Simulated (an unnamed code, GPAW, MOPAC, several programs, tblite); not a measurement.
## Many methods on one cell: MoOS (Janus 2H monolayer)

MoOS as a Janus 2H monolayer, relaxed with r2SCAN in the unnamed code, was computed with several methods. The sheet's in-plane cell has a = 2.991 Å, b = 2.991 Å (γ = 120.0°), and its outermost atoms lie 2.76 Å apart along the normal. Around Mo lie 3 O at 2.07 Å and 3 S at 2.37 Å; around O lie 3 Mo at 2.07 Å; around S lie 3 Mo at 2.37 Å. No spin polarisation. The prototype was imposed, so other structures may be more stable.

```
Mo O S
1.0
     2.99082    0.00000    0.00000
    -1.49541    2.59013    0.00000
     0.00000    0.00000   29.95237
Mo O S
1 1 1
Direct
  0.33333 0.66667 0.30583
  0.66667 0.33333 0.34384
  0.66667 0.33333 0.25177
```
Periodic in the plane only; c spans the vacuum.

Gaps and times are for a single point on this cell. Times are rough, from shared hosts (Arm Neoverse V1), and each method has its own mesh and cell size. PM6 (MOPAC): levels, charges or heat of formation failed a check of plausibility, so no values are given. PM6 (MOPAC), PM7 (MOPAC), GFN1-xTB (tblite), GFN2-xTB (tblite) treat a cluster of cells at its zone centre, which samples few k points: where these miss a band edge, the gap comes out too large for that reason alone. Gaps from k meshes are read at a limited set of points (mesh, symmetry points, PBE's band edges), so each method's own least gap may be somewhat smaller. xTB and the PM methods were fitted mostly to molecules, and can miss a solid's gap by electronvolts. Minimal bases can be far off for gaps. GLLB-SC's gap includes the derivative discontinuity. d marks a direct gap, i an indirect one (no mark: not told apart), a dash a value that wasn't computed or didn't pass its checks.

```
                              method              kind  gap (eV)  atoms computed  processor time
                   GFN1-xTB (tblite)     tight binding      1.87              48
                   GFN2-xTB (tblite)     tight binding      1.60              48
light PBE (260 eV and a coarse mesh)  light plane-wave    1.05 i               3           3.5 s
                         PM7 (MOPAC)    semi-empirical      2.39              48
                                 PBE         semilocal    1.07 i               3            13 s
              PBE/single zeta (GPAW)       small basis    0.43 i               3
                              r2SCAN         semilocal    1.17 i               3            33 s
                      GLLB-SC (GPAW)   model potential      1.65               3
                         PM6 (MOPAC)    semi-empirical         –              48
```

Against r2SCAN (1.17 eV) and with closed or daggered gaps left aside, the nearest gap at the points sampled is that of PBE (-0.10 eV) and the farthest that of PM7 (MOPAC) (+1.22 eV). r2SCAN is only a yardstick of convenience: semilocal gaps usually lie below measured ones, which GLLB-SC and hybrids aim to mend.

The runs are scalar-relativistic, without spin-orbit coupling.
